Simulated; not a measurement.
A single-point calculation of a free-standing 1T monolayer of SnSe2 with a PAW code, at the level HSE06+SOC. The cell was relaxed beforehand with r2SCAN.

The input:
```yaml
crystal:
  lattice:
    - [3.8351933202, 0.0, 0.0]
    - [-1.9175966601, 3.3213748437, 0.0]
    - [0.0, 0.0, 30.0650267632]
  atoms:
    - { symbol: Sn, position: [0.0, 0.0, 0.2993511388] }
    - { symbol: Se, position: [0.3333333333, 0.6666666667, 0.3516920135] }
    - { symbol: Se, position: [0.6666666667, 0.3333333333, 0.2470102641] }
  periodic: [true, true, false]
kpoints:
  mp_grid: { grid: [6, 6, 1] }
  band_path:
    path:
      - [0.0, 0.0, 0.0]
      - [0.5, 0.0, 0.0]
      - [0.3333333333, 0.3333333333, 0.0]
      - [0.0, 0.130208, 0.0]
      - [0.0, 0.5, 0.0]
    npoints: 1
hamiltonian:
  xc: hse06
scf:
  occupations: { method: fermi_dirac, width: 0.02 }
  n_extra_bands: 8
magnetization:
  noncollinear: true
  spin_orbit: true
output:
  eigenvalues: true
  write_density: true
  write_potential: true
  elf: true
  volumetric_format: npy
```

It took 3.5 min on 1 × NVIDIA H100 80GB HBM3 with 2 threads of AMD EPYC 7R13 Processor (Zen 3) (shared host), load about 1.6 per core; peak host memory 2.6 GiB.

Main lines of the log:
```
Functional definition: HSE06
Crystal: 3 atoms, lattice volume = 382.972 Å³
Basis set: ecut = 420 eV, 7493 PW (Γ)
Bands: 54, of which v1, the nominal top of the filled ones, is band 46 counted from 1 (45 counted from 0)
Symmetry: 12 space group operations + 12 with time reversal
Magnetic group: BNS 164.86 (UNI 1316)
k-points: 7 of 36
Projection manifold: j_resolved (fully-relativistic pseudo-atomic orbitals)
[warm-up without exact exchange]
SCF 1 stopped early in 6 iterations: F = -16965.835451 eV  dr2 = 6.93e-6
[exact exchange on]
Exchange kernel: α = 0.2500, screened, ω = 0.2079 Å⁻¹, Wigner–Seitz truncation, v(0) = 1046.6541 eV·Å³, q-mesh 6×6×1
SCF 2 stopped early in 7 iterations: F = -16966.869140 eV  dr2 = 1.17e-6
hybrid outer 1: dexx = +1.346e-2 eV, tail = 1.58e-4 eV
SCF 3 converged in 4 iterations: F = -16966.869346 eV  dr2 = 3.76e-8
hybrid outer 2: dexx = +1.027e-6 eV, tail = 1.19e-7 eV, Δε = 3.33e-3 eV
WARN: The output density's exchange-correlation potential varies sharply where the density is thin. Do not read a vacuum level from v_tot or v_xc, or from such a field of the output density. […]
hybrid SCF converged: 2 outer / 11 inner (+6 warm-up)
Magnetization: |M| = 0.0000 μB,  M = (+0.0000, +0.0000, +0.0000) μB
Free energy (F): -16966.869346 eV
Fermi energy:    -5.798766 eV
--- Per-component energies (eV) ---
  E_band       = -1627.510270
  E_kinetic    = 421.927986
  E_local      = -94560.284557
  E_nonlocal   = -1223.615149
  E_hartree    = 47038.061528
  E_xc         = -466.354551
  E_vxc        = -232.313529
  E_exx        = -172.886149
  E_paw        = -7915.688676
  E_vpaw       = 236.428075
  E_ewald      = 39913.846454
  E_core_change = -1.875010
--- Band table (eV; the first three rows and the last of 7) ---
  k-point 0: bands = […, -7.2261, -7.2261, -6.9410, -6.9410, -6.8347, -6.8347, -6.5127, -6.5127, -4.1901, -4.1901, -2.7192, -2.7192, -1.2496, -1.2496, …]
  k-point 1: bands = […, -8.0711, -8.0711, -7.7250, -7.7250, -7.5544, -7.5544, -6.5656, -6.5656, -3.5151, -3.5151, -1.8870, -1.8870, -0.7470, -0.7470, …]
  k-point 2: bands = […, -9.0907, -9.0907, -8.6599, -8.6599, -7.3956, -7.3956, -6.7682, -6.7682, -4.5150, -4.5150, -1.5030, -1.5030, -0.2626, -0.2626, …]
  k-point 6: bands = […, -10.5725, -10.5725, -10.1498, -10.1498, -7.5189, -7.5189, -7.4312, -7.4312, -3.8829, -3.8829, -0.3502, -0.3502, -0.1801, -0.1801, …]
```

The rows of the band table are 0: (0, 0, 0) = Γ, 1: (0, 1/6, 0), 2: (0, 1/3, 0), 6: (1/3, 1/3, 0) = K.

Levels at the listed points, from bands.tsv (eV from the Fermi energy, bands near the gap, counted from 0):
```tsv
# k_distance	band_36	band_37	band_38	band_39	band_40	band_41	band_42	band_43	band_44	band_45	band_46	band_47	band_48	band_49	band_50	band_51	band_52	band_53
# fermi_ev = -5.798767
# [0, 0, 0] at k_distance = 0.000000
# [0.5, 0, 0] at k_distance = 0.945871
# [0.3333333333, 0.3333333333, 0] at k_distance = 1.491970
# [0, 0.130208, 0] at k_distance = 2.379436
# [0, 0.5, 0] at k_distance = 3.078987
# levels_relative_to = fermi_ev
0.000	-2.079	-2.079	-1.427	-1.427	-1.142	-1.142	-1.036	-1.036	-0.714	-0.714	1.609	1.609	3.080	3.080	4.549	4.549	4.979	4.979
0.946	-5.585	-5.585	-3.431	-3.431	-3.105	-3.105	-1.598	-1.598	-1.089	-1.089	0.729	0.729	4.183	4.183	5.637	5.637	5.730	5.730
1.492	-4.779	-4.779	-4.774	-4.774	-4.351	-4.351	-1.720	-1.720	-1.632	-1.632	1.916	1.916	5.449	5.449	5.619	5.619	6.992	6.992
2.379	-2.690	-2.690	-2.060	-2.060	-1.757	-1.757	-1.586	-1.586	-0.755	-0.755	2.253	2.253	3.800	3.800	4.708	4.708	5.212	5.212
3.079	-5.585	-5.585	-3.431	-3.431	-3.105	-3.105	-1.598	-1.598	-1.089	-1.089	0.729	0.729	4.183	4.183	5.637	5.637	5.730	5.730
```
In order the rows are Γ, M, K, Γ–M (0.26), M.

Planar averages along the third cell vector, from rho_z.tsv and v_z.tsv (valence density with its augmentation; electrostatic potential energy of an electron):
```csv
z (Å),ρ (e/Å³),v_es (eV)
3.48,0.0000,0.00
3.90,0.0000,0.00
4.18,0.0001,0.00
4.59,0.0004,-0.01
4.87,0.0010,-0.02
5.29,0.0034,-0.07
5.57,0.0080,-0.16
5.99,0.0282,-0.56
6.40,0.0929,-1.99
6.68,0.1867,-4.61
7.10,0.7705,-7.24
7.38,1.5228,-7.96
7.79,0.7247,-8.98
8.21,0.3502,-10.19
8.49,0.4990,-9.39
8.91,1.0230,-6.98
9.19,0.9308,-7.39
9.60,0.4187,-9.80
9.88,0.3573,-10.09
10.30,0.9796,-8.71
10.72,1.3322,-7.74
11.00,0.5374,-6.90
11.41,0.1476,-3.61
11.69,0.0717,-1.48
12.11,0.0213,-0.42
12.53,0.0060,-0.12
12.81,0.0026,-0.05
13.22,0.0007,-0.01
13.50,0.0003,-0.01
13.92,0.0001,0.00
14.20,0.0000,0.00
14.61,0.0000,0.00
```

With HSE06+SOC the valence top lies at Γ and the conduction bottom at M, 1.44 eV higher; the smallest vertical gap, at M, is 1.82 eV. The gap is the least over the mesh and the extra points.

Non-magnetic throughout. Whether this structure exists isn't addressed.

The meshes of the hybrids are coarse, so their gaps aren't converged to the digits shown.
